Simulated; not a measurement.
Level of theory: DFT PBE, scalar-relativistic, plane waves, PAW. All cells share a 420 eV cutoff and Γ-centred k meshes spaced at most about 0.3 Å⁻¹ (about 0.25 or finer for metals, 2π included). No spin polarisation.

These are static total energies at zero pressure.

Problem. Which of these relaxed structures of Ta4W is the lowest in energy?
A.

```
CELL_PARAMETERS angstrom
2.32306 1.34122 4.75455
-2.32306 1.34122 4.75455
0.00000 -2.68244 4.75455
ATOMIC_POSITIONS crystal
Ta 0.89751 0.89751 0.89751
Ta 0.10249 0.10249 0.10249
Ta 0.69561 0.69561 0.69561
Ta 0.30439 0.30439 0.30439
W 0.50000 0.50000 0.50000
```

B.

```
CELL_PARAMETERS angstrom
-3.09171 3.09171 2.37396
3.09171 -3.09171 2.37396
3.09171 3.09171 -2.37396
ATOMIC_POSITIONS crystal
Ta 0.88823 0.69715 0.58537
Ta 0.11177 0.30285 0.41463
Ta 0.69715 0.11177 0.80892
Ta 0.30285 0.88823 0.19108
W 0.50000 0.50000 0.00000
```

Solution. A. The other, B, lies 214 meV/atom higher. Forms: A R-3m; B I4/m. Counting all near atoms (those within 1.25 times the shortest distance at each site; a plus sign parts nearer from farther groups): A has Ta 8+6, W 8+6; B has Ta 12, W 4+8. Both come from invented guesses.

Spin–orbit coupling, which can matter for Ta and W, is left out. Cells relaxed within their symmetry can be saddle points. Some structure types and database cells were kept out of the candidates from the start, so a known form may be missing.
